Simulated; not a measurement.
SnS2 built on the CdCl2 prototype, relaxed with r2SCAN+rVV10, was run under altered settings. All numbers are computed, without spin polarisation but where a row says otherwise.

```yaml
crystal:
  lattice:
    - [1.83073, 1.05697, 6.01760]
    - [-1.83073, 1.05697, 6.01760]
    - [0.00000, -2.11394, 6.01760]
  atoms:
    - { symbol: Sn, position: [0.00000, 0.00000, 0.00000] }
    - { symbol: S, position: [0.25234, 0.25234, 0.25234] }
    - { symbol: S, position: [0.74766, 0.74766, 0.74766] }
```

The base run's other keys:
```yaml
kpoints:
  mp_grid: { grid: [4, 4, 4] }
hamiltonian:
  xc: hse06
scf:
  occupations: { method: fixed }
  n_extra_bands: 4
```

It takes 14 iterations with 1371 plane waves at 420 eV and 13 k points, and leaves a mean stress of +0.17 GPa. The gap over this mesh is 2.090 eV.

Outcomes, with energy and stress as changes against the base:

| setting | outcome | ΔF (meV/atom) | Δ mean stress (GPa) | gap on the mesh (eV) | iterations |
| --- | --- | --- | --- | --- | --- |
| scf.exx.ecutfock_ratio: 4 | converged | 0.0 | 0.0 | 2.090 | 14 |
| hamiltonian.xc: lc_wpbe | converged | – | -4.5 | 6.715 | 19 |
| PBE hybrid, exx coeff 0.15, omega 0.1 1/Å | converged | – | +1.1 | 1.916 | 13 |
| PBE hybrid, exx coeff 0.2, omega 0.2078 1/Å | converged | – | +0.6 | 1.905 | 14 |
| hamiltonian.pseudopotentials: ultrasoft | refused | – | – | – | – |
| scf.occupations: gaussian 0.2 | converged | 0.0 | 0.0 | 2.090 | 14 |

A dash marks a value that wasn't obtained or can't be compared. Stress is positive in compression.

- hamiltonian.xc: lc_wpbe. The mean stress moves by -4.5 GPa and the gap on the mesh by +4.626 eV (to 6.715). It's another functional on the same cell, so totals aren't comparable.
- PBE hybrid, exx coeff 0.15, omega 0.1 1/Å. That is 15 % exact exchange, screened with ω = 0.1 1/Å, against HSE06's 25 % screened at 0.208 1/Å. The mean stress moves by +1.1 GPa and the gap on the mesh by -0.173 eV (to 1.916). Totals of different functionals aren't comparable. The program warns that on this mesh the truncation of the exchange isn't bounded, so part of the change can be an error of the mesh.
- PBE hybrid, exx coeff 0.2, omega 0.2078 1/Å. That is 20 % exact exchange, screened with ω = 0.2078 1/Å, against HSE06's 25 % screened at 0.208 1/Å. The mean stress moves by +0.6 GPa and the gap on the mesh by -0.185 eV (to 1.905). Totals of different functionals aren't comparable.
- hamiltonian.pseudopotentials: ultrasoft. The program doesn't start. Error: YAML parse error: line 14 column 29: unknown variant `uspp`, expected one of nc, nc_fr, paw, paw_fr, all_electron

Within 1 meV an atom, 0.1 GPa and 0.005 eV of the base stay: scf.exx.ecutfock_ratio: 4; scf.occupations: gaussian 0.2.

Spin-orbit coupling is left out, which matters wherever the heavy atoms make up the band edges.

The program warns that its thresholds are loose for a hybrid's stress.

The meshes of the hybrids are coarse, so their gaps aren't converged to the digits shown.

Time and hardware: 6 of the runs behind this (inputs of 3 atoms) needed 8.3 to 12 s of wall time each (median 8.6 s), on 4 threads (processor not recorded). Among them: HSE06 single point, 9.2 s. Launch command: `dft run input.yaml --threads 4 --pin off --max-ram 3686MiB --backend cpu --events-out ev --progress --plain --runs-dir out`. The program was a development build.
